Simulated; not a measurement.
The calculation used DFT PBE, scalar-relativistic, plane waves, PAW. All cells share a 420 eV cutoff and Γ-centred k meshes spaced at most about 0.3 Å⁻¹ (about 0.25 or finer for metals, 2π included). No spin polarisation.

Formation energies are uncorrected and refer to the elements' standard structures at the same level (F₂ as a molecule).

These are static total energies at zero pressure. The comparison covers the computed candidates alone. Spin–orbit coupling, which can matter for Ta, is left out. An odd number of electrons in the primitive cell allows no gap without spin; a larger cell or a magnetic state could open one. The cell is a metal run without spin; a magnetic state may lie lower.

A search for Ta3F2 gave 6 distinct relaxed structures. Coordination counts F atoms around Ta (those within 1.25 times the shortest such distance or 1.15 times the sum of covalent radii, 1.27 where that leaves under three; the shortest distance is added where it exceeds 1.18 times the sum of covalent radii; a slash parts the counts of unlike sites). Cells relaxed within their symmetry can be saddle points.

Problem. Which structure of Ta3F2 came out lowest?

Solution. The one with space group P-1 (No. 2), reached from: a relaxed cell, shaken at random and relaxed again. It has a = 2.891 Å, b = 2.891 Å, c = 10.735 Å, α = 85.5°, β = 84.7°, γ = 67.8°, 16.5 Å³/atom, no gap on the mesh. Around Ta on a site of symmetry 1 lie 3 F at 2.19–2.28 Å, 6 Ta at 2.81–2.89 Å and 4 Ta at 3.23–3.34 Å; Ta on a site of symmetry -1 is surrounded by 8 Ta at 2.81–2.89 Å and 6 Ta at 3.23–3.34 Å; F is surrounded by 3 Ta at 2.19–2.28 Å. Its energy over the elements is −1.40 eV/atom. It lies below the elements, which doesn't yet make it stable against other compounds or structures. An observed structure of this formula, if there is one, may be missing.

```
Ta F
1.0
     2.89120    0.00000    0.00000
     1.09216    2.67721    0.00000
     1.00066    0.49710   10.67647
Ta F
3 2
Direct
  0.44471 0.46402 0.21585
  0.55529 0.53598 0.78415
  0.00000 0.00000 0.00000
  0.75164 0.78333 0.34988
  0.24836 0.21667 0.65012
```

Problem. How much higher is the Pn-3m structure with 17.4 Å³/atom and coordination Ta 4 (reached from: Mg3P2 type (Pn-3m))?

Solution. 1.87 eV/atom. It has no gap on its mesh.

Problem. How much higher is the Cm structure with 17.5 Å³/atom and coordination Ta 3/4/4 from 4.0 Å (reached from: B2Pt3 type (Cm))?

Solution. 0.58 eV/atom. It has no gap on its mesh.

Some structure types and database cells were kept out of the candidates from the start, so a known form may be missing.
